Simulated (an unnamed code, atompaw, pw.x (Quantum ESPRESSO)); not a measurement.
# pw.x on bcc Pa: one setting changed

Potential: PAW, atompaw 4.2.0.5, PBE; core [Xe] 4f14 5d10, reference 5f2 6s2 6p6 6d1 7s2 7p0; waves: 6s (bound): rc 2.65 bohr; 7s (bound): rc 1.64 bohr; 6p (bound): rc 2.75 bohr; 7p (bound, empty): rc 2.70 bohr; 6d (bound): rc 3.00 bohr; 6d channel at 2.05 Ry: rc 3.00 bohr; 5f (bound): rc 3.00 bohr; 5f channel at 0.6 Ry: rc 1.90 bohr; local part: troulliermartins scheme with l = 4 at 0.5 Ry, radius 2.85 bohr; core correction: smooth core density matched at 2.45 bohr; augmentation: sinc compensation charge, radius 2.90 bohr; PAW radius 3.00 bohr; waves and projectors: custom rrkj gramschmidtortho.

The reference run (k-mesh 13³, cutoffs 40/400 Ry, Fermi–Dirac 0.01 Ry, mixing_beta 0.4, conv_thr 1e-9, no spin) gives -0.20 GPa at 25.207 Å³/atom, where all-electron LAPW gives -0.78 GPa. This run, with its own iteration cap, changes k-mesh shift to 1.

```
&control
  calculation='scf', prefix='x', pseudo_dir='./', outdir='./tmp', tstress=.true., disk_io='none'
/
&system
  ibrav=0, nat=1, ntyp=1, ecutwfc=40, ecutrho=400, nbnd=14,
  occupations='smearing', smearing='fd', degauss=0.01
/
&electrons
  conv_thr=1e-09, mixing_beta=0.4, electron_maxstep=60
/
ATOMIC_SPECIES
Pa 1.0 Pa.UPF
CELL_PARAMETERS angstrom
  -1.84708575 1.84708575 1.84708575
  1.84708575 -1.84708575 1.84708575
  1.84708575 1.84708575 -1.84708575
ATOMIC_POSITIONS crystal
Pa 0.0000 0.0000 0.0000
K_POINTS automatic
13 13 13 1 1 1
```

```bash
pw.x < Pa.scf.in > Pa.scf.out
```

Q: How does the run end?

A: It converges in 19 iterations; the free energy moves by +4.1 meV/atom and the pressure by +0.02 GPa.

```
Message from routine setup:
     using ibrav=0 with symmetry is DISCOURAGED, use correct ibrav instead
     lattice parameter (alat)  =       6.0457  a.u.
     unit-cell volume          =     170.1053 (a.u.)^3
     number of electrons       =        13.00
     number of Kohn-Sham states=           14
     kinetic-energy cutoff     =      40.0000  Ry
     charge density cutoff     =     400.0000  Ry
     scf convergence threshold =      1.0E-09
     Exchange-correlation= SLA PW PBX PBC
     number of k points=    84  Fermi-Dirac smearing, width (Ry)=  0.0100
     iteration #  1     ecut=    40.00 Ry     beta= 0.40
     total energy              =    -996.19849456 Ry
     estimated scf accuracy    <       0.27725106 Ry
     iteration #  2     ecut=    40.00 Ry     beta= 0.40
     total energy              =    -996.23811237 Ry
     estimated scf accuracy    <       0.00499529 Ry
     iteration #  3     ecut=    40.00 Ry     beta= 0.40
     total energy              =    -996.25129104 Ry
     estimated scf accuracy    <       0.02893288 Ry
     iteration #  4     ecut=    40.00 Ry     beta= 0.40
     total energy              =    -996.19429000 Ry
     estimated scf accuracy    <       0.17677249 Ry
     iteration #  5     ecut=    40.00 Ry     beta= 0.40
     total energy              =    -996.25097662 Ry
     estimated scf accuracy    <       0.00657234 Ry
     iteration #  6     ecut=    40.00 Ry     beta= 0.40
     total energy              =    -996.25061700 Ry
     estimated scf accuracy    <       0.00384576 Ry
     [... 7 iterations left out ...]
     iteration # 14     ecut=    40.00 Ry     beta= 0.40
     total energy              =    -996.25137759 Ry
     estimated scf accuracy    <       0.00000008 Ry
     iteration # 15     ecut=    40.00 Ry     beta= 0.40
     total energy              =    -996.25137783 Ry
     estimated scf accuracy    <       0.00000019 Ry
     iteration # 16     ecut=    40.00 Ry     beta= 0.40
     total energy              =    -996.25137776 Ry
     estimated scf accuracy    <       0.00000015 Ry
     iteration # 17     ecut=    40.00 Ry     beta= 0.40
     total energy              =    -996.25137779 Ry
     estimated scf accuracy    <       0.00000001 Ry
     iteration # 18     ecut=    40.00 Ry     beta= 0.40
     total energy              =    -996.25137780 Ry
     estimated scf accuracy    <          1.1E-09 Ry
     iteration # 19     ecut=    40.00 Ry     beta= 0.40
     the Fermi energy is    19.2667 ev
!    total energy              =    -996.25137780 Ry
     estimated scf accuracy    <          3.3E-10 Ry
     smearing contrib. (-TS)   =      -0.01345871 Ry
     convergence has been achieved in  19 iterations
          total   stress  (Ry/bohr**3)                   (kbar)     P=       -1.76
     Message from routine punch:
     Nothing written, as per user request (disk_io='none')
```

The run took about 36 s on one core of a shared host (AMD EPYC 9R45 96-Core Processor, 96 threads, 376 GiB, load 74).

The version of Quantum ESPRESSO was 7.5.
